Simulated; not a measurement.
All numbers below come from DFT PBE, scalar-relativistic, plane waves, PAW. All cells share a 420 eV cutoff and Γ-centred k meshes spaced at most about 0.3 Å⁻¹ (about 0.25 or finer for metals, 2π included). Spin is collinear.

These are static total energies at zero pressure.

Two relaxed structures of Cr4GeS2:

A. (parallel moments up to 1.7 μB, small opposite ones on other atoms) Space group Amm2 (No. 38), orthorhombic, a = 3.030 Å, b = 3.707 Å, c = 18.143 Å. Cr on its first site is surrounded by 2 S at 2.39 Å, 6 Cr at 2.40–2.50 Å, 2 S at 2.76 Å, 2 Cr at 3.03 Å and 1 Cr at 3.21 Å; around Cr on its second site lie 4 S at 2.28–2.39 Å, 4 Cr at 2.40 Å and 2 Cr at 2.57 Å; around Cr on its third site lie 2 S at 2.52 Å, 4 Ge at 2.71 Å, 2 Cr at 3.03 Å and 1 Cr at 3.21 Å; Ge has 5 Cr at 2.60–2.71 Å; S on its first site is surrounded by 6 Cr at 2.39 Å, 2 Cr at 2.76 Å and 2 S at 3.03 Å; 2 more sites not described.

B. (parallel moments up to 1.1 μB) Space group P-3m1 (No. 164), trigonal, a = 4.938 Å, c = 5.430 Å. Cr on a site of symmetry 2/m has 2 S at 2.31 Å, 4 Cr at 2.47 Å and 2 Ge at 2.47 Å; Cr on a site of symmetry -3m has 2 Ge at 2.71 Å and 6 S at 2.99 Å; around Ge lie 6 Cr at 2.47 Å and 2 Cr at 2.71 Å; around S lie 3 Cr at 2.31 Å and 3 Cr at 2.99 Å.

Question: Which is lower in energy, and by how much?

Answer: A is lower, by 249 meV/atom. A has space group Amm2 (No. 38), 14.6 Å³/atom and no gap on its mesh; B has space group P-3m1 (No. 164), 16.4 Å³/atom and no gap. Counting Ge or S atoms around Cr (for each partner element, those within 1.25 times its shortest distance or 1.15 times the sum of covalent radii, where it is the nearest in units of that sum or under 1.3; a plus sign parts groups by distance over the sum of covalent radii; a slash parts the counts of unlike sites), A has Cr 2+2/4/5/6 and B has Cr 4/2+6. The denser one is the lower, and pressure would at first widen the difference. Origin: A, invented, then shaken at random and relaxed again; B, invented.

No Hubbard U is applied to the 3d shell of Cr. Another magnetic order may lie lower. Cells relaxed within their symmetry can be saddle points.
